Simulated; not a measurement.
input.yaml

```yaml
crystal:
  lattice:
    - [0.0, 1.9857786488, 1.9857786488]
    - [1.9857786488, 0.0, 1.9857786488]
    - [1.9857786488, 1.9857786488, 0.0]
  atoms:
    - { symbol: Pt, position: [0.0, 0.0, 0.0] }
hamiltonian:
  xc: pbe
  pseudopotentials:
    kind: paw
    paw:
      Pt: "pseudopotentials/Pt.paw"
basis:
  ecutwfc: 420
  fft_grid_basis: typed
kpoints:
  mp_grid: { grid: [14, 14, 14], shift: [0, 0, 0] }
magnetization:
  spin_polarized: false
scf:
  occupations: { method: gaussian, width: 0.03 }
  lower_state_search: "off"
output:
  stress: true
```

and its output:

```
Engine: dft, x86_64-unknown-linux-gnu
Pseudopotentials: kind: paw
Pseudopotential: Pt, paw, valence charge 18, recommended cutoff 420 eV (normal) 
Functional definition: PBE
  parameter kappa = 0.804
  parameter beta = 0.06672455060314922
  exchange = pbe_x(kappa = kappa, mu = beta*pi^2/3)
  correlation = pbe_c(beta = beta)
Crystal: 1 atoms, lattice volume = 15.661 Å³
Basis set: ecut = 420 eV, 331 PW (Γ)
Bands: 13, of which v1, the nominal top of the filled ones, is band 9 counted from 1 (8 counted from 0)
Symmetry: 48 space group operations
Space group: Fm-3m (ITA 225), of the structure as read, at distance tolerance 2.5e-5 Å
k-points: 104 of 2744
Non-local potential: Pt, projectors of the file, l = 0: 3, l = 1: 2, l = 2: 2, l = 3: 1
PAW form: soft (Blöchl's): semilocal exchange-correlation on the pseudo side does not see the compensation charge
PAW one-centre angular grid: Pt, 590 points (default); XC on 64 Gauss nodes
Initial density: superposition of atomic densities (neutral atoms: chi_scale 0, normalization atom), corrected by the library's trained network
Initial wavefunctions: pseudopotential atomic-orbital guess
Functional: x = pbe(κ = 0.804, μ = 0.2195149727645171), c = pbe(β = 0.06672455060314922)
SCF iter   1: F=—  HF=-12523.021153 eV  |F-HF|=—  |Δ(HF+E_count)|=         —  Δρ=4.14e-3  dr2=4.63e-4  ethr=1.77e-3  ⟨swp⟩=5.4  Hψ=7409  notcnv=0
SCF iter   2: F=—  HF=-12523.021623 eV  |F-HF|=—  |Δ(HF+E_count)|=   4.70e-4  Δρ=2.26e-3  dr2=1.45e-4  ethr=2.57e-6  ⟨swp⟩=2.0  Hψ=2739  notcnv=0  defer=3
SCF iter   3: F=—  HF=-12523.021779 eV  |F-HF|=—  |Δ(HF+E_count)|=   1.56e-4  Δρ=1.24e-4  dr2=1.01e-6  ethr=8.03e-7  ⟨swp⟩=2.0  Hψ=1763  notcnv=0  defer=3
SCF iter   4: F=—  HF=-12523.021779 eV  |F-HF|=—  |Δ(HF+E_count)|=   5.60e-7  Δρ=4.10e-5  dr2=1.50e-7  ethr=5.59e-9  ⟨swp⟩=2.1  Hψ=1959  notcnv=0  defer=3
iter 5 did not close the SCF: its close was put off for the readings that it lacked (scf_convergence_deferred on its scf_iter line)
SCF iter   5: F=-12523.021779 eV  HF=-12523.021779 eV  |F-HF|=9.36e-9  |Δ(HF+E_count)|=   2.49e-9  Δρ=1.41e-5  dr2=2.29e-8  ethr=8.31e-10  ⟨swp⟩=2.1  Hψ=2240  notcnv=0  defer=3
SCF iter   6: F=-12523.021779 eV  HF=-12523.021779 eV  |F-HF|=4.34e-9  |Δ(HF+E_count)|=  4.18e-11  Δρ=8.35e-6  dr2=8.67e-9  ethr=1.27e-10  ⟨swp⟩=2.0  Hψ=3957  notcnv=0
SCF 1 converged in 6 iterations: F = -12523.021779 eV  dr2 = 8.67e-9
SCF converged after 6 iterations
Free energy (F): -12523.021779 eV
Harris-Foulkes:  -12523.021779 eV  (|F-HF|=4.34e-9)
Internal energy: -12523.020744 eV  (E = F + TS)
E sigma→0 (E₀):  -12523.021262 eV
Entropy (-TS):   -0.001034 eV (-1.034 meV/atom)
Fermi energy:    22.225168 eV
--- Per-component energies (eV) ---
  E_band       = -145.892909
  E_kinetic    = 636.947681
  E_local      = -1510.852244  (includes V_loc(G=0)·N_el)
  E_nonlocal   = 199.788007
  E_hartree    = 559.540323
  E_xc         = -261.586179
  E_vxc        = -302.581411  (∫ρ·V_xc dr)
  E_paw        = -9453.883936  (= ΣΔE_a)
  E_vpaw       = -288.271556  (= ΣTr[D̂ρ^β])
  E_aug_tail   = 0.000203  (compensation charges beyond the density's cutoff)
  E_ewald      = -2692.974600
  E_smearing   = -0.001034  (= −TS)
  E_closure    = 0.000000  (closes the sum)
  Σ components = -12523.021779   (vs F -12523.021779, Δ=0.00e0)
--- Stress (GPa, compression-positive) ---
       -0.508553      -0.000000       0.000000
        0.000000      -0.508553       0.000000
        0.000000      -0.000000      -0.508553
  P = ⅓ Tr σ = -0.5086 GPa (-5.086 kbar)
```

Launched by

```sh
dft run input.yaml --threads 1 --pin off --max-ram 3584MiB --backend cpu --events-out ev --progress --plain --runs-dir out
```

On 1 thread of Intel(R) Xeon(R) Platinum 8259CL CPU @ 2.50GHz (Skylake/Cascade Lake) (shared host) this took about 1.7 s of wall time and 1.7 s of CPU time.
